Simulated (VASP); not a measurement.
Here is a VASP 6.6.1 calculation.

File INCAR:

```
PREC = Accurate ; ENCUT = 520
EDIFF = 1E-6 ; ISMEAR = -1
SIGMA = 0.05 ; LREAL = F
LASPH = T ; NELM = 80
ALGO = Normal ; ISIF = 2
LWAVE = F ; LCHARG = F
GGA = PE ; NBANDS = 12
```

File KPOINTS:

```
Automatic mesh
0
Gamma
  17 17 17
```

File POSCAR:

```
Zn
1.0
   -1.5663937786      1.5663937786      1.5663937786
    1.5663937786     -1.5663937786      1.5663937786
    1.5663937786      1.5663937786     -1.5663937786
Zn
1
Direct
    0.0000000000      0.0000000000      0.0000000000
```

Potentials or basis: VASP PAW PBE potentials, release 64 (Zn).

The run is started by

```console
$ cat potpaw_PBE.64/Zn/POTCAR > POTCAR
$ mpirun -np 1 vasp_std > vasp.out
```

What does it give for the pressure?

0.3 GPa.

Estimate the band gap on the k mesh.

none (metal or under the smearing width).

Timing: the PBE single point behind this needed 24 s of wall time on one MPI rank of Intel Xeon Platinum 8488C (Sapphire Rapids). The host was shared, so the time is rough.
